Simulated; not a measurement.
Computed with an electronic-structure code, DFT PBE, scalar-relativistic, plane waves, PAW. Cutoff 420 eV, Γ-centred meshes of about 0.25 Å⁻¹ or finer for metals and 0.3 Å⁻¹ for insulators (2π included), Gaussian smearing. No spin polarisation.

A search over trial structures of La3YO2 gave this relaxed cell.

```cif
data_structure
_symmetry_space_group_name_H-M 'P4/mmm'
_symmetry_Int_Tables_number 123
_cell_length_a 5.3005
_cell_length_b 5.3005
_cell_length_c 4.8671
_cell_angle_alpha 90.000
_cell_angle_beta 90.000
_cell_angle_gamma 90.000
_cell_volume 136.74
loop_
_atom_site_label
_atom_site_type_symbol
_atom_site_symmetry_multiplicity
_atom_site_Wyckoff_symbol
_atom_site_fract_x
_atom_site_fract_y
_atom_site_fract_z
_atom_site_occupancy
La1 La 1 c 0.50000 0.50000 0.00000 1
La2 La 2 e 0.00000 0.50000 0.50000 1
Y1 Y 1 a 0.00000 0.00000 0.00000 1
O1 O 1 d 0.50000 0.50000 0.50000 1
O2 O 1 b 0.00000 0.00000 0.50000 1
```

Question: Is this structure dynamically stable?

Answer: As far as tested, yes. The phonons on a 1×1×2 q mesh of the computed 6-atom cell show no imaginary mode. (Phonon run: 6×6×6 k mesh, Gaussian smearing of 0.10 eV.) After random moves of the atoms it relaxes back. The optical modes at Γ run from 101 to 349 cm⁻¹, and the highest mode on the mesh lies at 402 cm⁻¹. La on a site of symmetry 4/mmm has 2 O at 2.43 Å, 8 La at 3.60 Å and 4 Y at 3.75 Å; La on a site of symmetry mmm is surrounded by 4 O at 2.65 Å, 4 Y at 3.60 Å and 8 La at 3.60–3.75 Å; Y has 2 O at 2.43 Å and 12 La at 3.60–3.75 Å; O on its first site has 2 La at 2.43 Å and 4 La at 2.65 Å; 1 more site not described. The phonon run warned that its eigensolver hadn't fully converged.

Phonons of metals hang on the k mesh and the smearing.

Wall time of the runs, where recorded: PBE cell relaxation (6 atoms), 69 s on one thread; PBE phonon run, 3.5 min on 3 threads. They ran on Intel Xeon Platinum 8488C (Sapphire Rapids). Launch command of the longer: `dft run input.yaml --threads 3 --pin off --max-ram 7680MiB --backend cpu --events-out ev --progress --plain --runs-dir out`. The times give a sense of scale, and aren't a controlled comparison. The hosts were shared with other jobs. The program was a development build.
